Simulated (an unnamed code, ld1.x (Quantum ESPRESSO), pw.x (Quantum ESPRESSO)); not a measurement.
## Equation-of-state test of one RRKJ potential (Zr (Z = 40))

```
Element                 : zirconium (Zr)
Generator               : ld1.x (Quantum ESPRESSO) 7.5
Type                    : norm-conserving RRKJ (Kleinman–Bylander form)
Functional              : LDA (PW92)
Relativity              : scalar-relativistic
Frozen core             : [Kr]
Valence charge          : 4
Reference configuration : 4d2 5s2 5p0
Partial waves           : 5p (bound, empty): rc 3.85 bohr; 4d (bound): rc 1.90 bohr; 5s (bound): rc 3.15 bohr
Local potential         : the s channel
Core correction         : a·sin(br)/r model core, default radius (core density twice the valence density)
```

Crystal test: bcc Zr in pw.x 7.5, no spin, 13³ k-points, Fermi–Dirac smearing 0.01 Ry, cutoffs 50/200 Ry. The reference is all-electron LAPW (unnamed code) with the same functional, mesh and smearing; V0 and B0 come from Birch–Murnaghan fits to the pressures at five volumes. Errors are pseudo minus all-electron; Δ is the rms difference of the E(V) curves that follow from these fits, minima aligned, over ±6 % about the mean V0. Mesh and smearing are coarse, so the numbers serve the comparison and aren't converged zero-temperature values; the lattice is a test structure that the element need not adopt.

```json
{"V (Å³/atom)": "20.279", "P all-electron (GPa)": "4.95", "P pseudo (GPa)": "11.85"}
{"V (Å³/atom)": "20.812", "P all-electron (GPa)": "2.12", "P pseudo (GPa)": "8.36"}
{"V (Å³/atom)": "21.346", "P all-electron (GPa)": "-0.43", "P pseudo (GPa)": "5.22"}
{"V (Å³/atom)": "21.880", "P all-electron (GPa)": "-2.72", "P pseudo (GPa)": "2.40"}
{"V (Å³/atom)": "22.413", "P all-electron (GPa)": "-4.78", "P pseudo (GPa)": "-0.13"}
```

All-electron: a0 = 3.490 Å (V0 = 21.25 Å³/atom), B0 = 97.9 GPa.

Pseudopotential: mean pressure error (GPa): +5.71; a0 (Å): 3.551; a0 error (%): +1.74; B0 error (%): +3.6; Δ (meV/atom): 24.8. The largest radius (3.85 bohr) exceeds half the bond length (2.86 bohr), so the spheres overlap, which is one possible source of error among others. This is a poor potential for the solid.

Q: At the middle volume, how do free energy and pressure move when the wave cutoff is lowered (ecutrho kept at four times it)?

A:

| cutoff (Ry) | shift of F (meV/atom) | shift of P (GPa) |
| --- | --- | --- |
| 22 | +378.9 | -12.08 |
| 30 | +18.8 | -1.21 |
| 40 | +1.2 | +0.03 |

The run at the middle volume (84 k-points, 6 iterations) took about 4.8 s on one core of a shared host (Neoverse-V1, 32 threads, 247 GiB, load 11).
